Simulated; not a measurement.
# Phonon dispersion of MgO

Level of theory: DFT PBE, scalar-relativistic, plane waves, PAW. Settings: 420 eV plane-wave cutoff, Γ-centred 12×12×12 mesh, fixed occupations. No spin polarisation. Phonons by linear response, acoustic sum rule imposed.

The cell, relaxed at this level:
```yaml
crystal:
  lattice:
    - [0.00000, 2.12688, 2.12688]
    - [2.12688, 0.00000, 2.12688]
    - [2.12688, 2.12688, 0.00000]
  atoms:
    - { symbol: Mg, position: [0.50000, 0.50000, 0.50000] }
    - { symbol: O, position: [0.00000, 0.00000, 0.00000] }
```

The cell has the rock salt type, in a space group that the Crystallography Open Database lists for this formula; it was reached from a generator's guess.

Force constants from linear response on a 4×4×4 q mesh.

Question: Is the structure dynamically stable on this mesh?

Answer: Yes, on this mesh: no mode is imaginary.

Question: Give the frequencies (cm⁻¹; i marks imaginary ones) at the irreducible q points, in fractions of the reciprocal vectors, the Γ row without the LO field.

Answer:
```tsv
q	star	frequencies
0.000 0.000 0.000	1	0 0 0 365 365 365
0.000 0.000 0.250	8	172 172 315 358 358 647
0.000 0.000 -0.500	4	258 258 338 338 527 548
0.000 0.250 0.250	6	211 211 306 390 390 596
0.000 0.250 -0.500	24	267 311 383 412 430 533
0.000 0.250 -0.250	12	246 308 348 394 431 564
0.000 -0.500 -0.500	3	280 280 400 418 418 526
0.250 -0.500 -0.250	6	328 357 357 420 474 474
```

Run time: the PBE phonon run behind this took 4.6 min of wall time on one thread of Arm Neoverse V2, with a peak memory of 1.1 GiB. Command: `dft run input.yaml --threads 1 --pin off --max-ram 2048MiB --backend cpu --events-out ev --progress --plain --runs-dir out`. The host was shared, and the program was a development build.
